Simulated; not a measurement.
These are results of DFT PBE, scalar-relativistic, plane waves, PAW, and for the lanthanide a 4f-in-core norm-conserving potential, in the program, not measurements. The screen uses 690 eV, coarse Γ-centred meshes (up to 0.6 Å⁻¹ on the start cell), Gaussian smearing of 0.2 eV, tolerances of 0.08 eV/Å and 0.8 GPa and 16 steps at most, with the symmetry of each start kept. No spin polarisation. Energies are free energies per atom, good to about 0.1 eV/atom between metallic cells, end volumes are rough, and groups of ends are read at 0.1 Å.

Two trial cells of Ba2Ho3Te, not yet relaxed:

A.

```
CELL_PARAMETERS angstrom
4.11125 0.00000 0.00000
0.00000 5.20074 0.00000
0.00000 0.00000 9.04577
ATOMIC_POSITIONS crystal
Ba 0.00000 0.00000 0.00786
Ba 0.00000 0.50000 0.49683
Ho 0.50000 0.50000 0.83735
Ho 0.50000 0.50000 0.18187
Ho 0.50000 0.00000 0.64727
Te 0.50000 0.00000 0.32883
```

B.

```
CELL_PARAMETERS angstrom
5.76628 0.00000 0.00000
0.00000 5.76628 0.00000
0.00000 0.00000 6.01496
ATOMIC_POSITIONS crystal
Ba 0.50000 0.50000 0.50000
Ba 0.00000 0.00000 0.00000
Ho 0.00000 0.50000 0.00000
Ho 0.50000 0.00000 0.00000
Ho 0.50000 0.50000 0.00000
Te 0.00000 0.00000 0.50000
```

Question: Compare their energies before and after the relaxation.

Answer: As given, A is lower by 0.76 eV/atom. Relaxed, A is lower by 0.63 eV/atom, so the order holds. A goes from Pmm2 at 32.2 Å³/atom to Pmm2 at 37.9 Å³/atom and gains 0.15 eV/atom. B goes from P4/mmm at 33.3 Å³/atom to P4/mmm at 44.9 Å³/atom and gains 0.28 eV/atom. The closest pair in A goes from Ho–Te at 2.88 Å to Ho–Te at 3.19 Å. The closest pair in B goes from Ba–Ho and Ho–Ho at 2.88 Å to Ba–Ho and Ho–Ho at 3.19 Å. At the end: counting Ba or Ho atoms around Te (for each partner element, those within 1.25 times its shortest distance or 1.15 times the sum of covalent radii, where it is the nearest in units of that sum or under 1.3), A has Te 9 and B has Te 2.

These runs have no spin–orbit coupling, which can matter for Te.

The lanthanide is trivalent by construction, without f bands, f moments or other valences.

Of two of the runs behind this (PBE cell relaxation; inputs of 6 atoms), the shorter took 43 s of wall time and the longer 98 s, on one thread of Arm Neoverse V2. Launch command: `dft run input.yaml --threads 1 --pin off --max-ram 2816MiB --backend cpu --events-out ev --progress --plain --runs-dir out`. The hosts were shared, and the program was a development build.
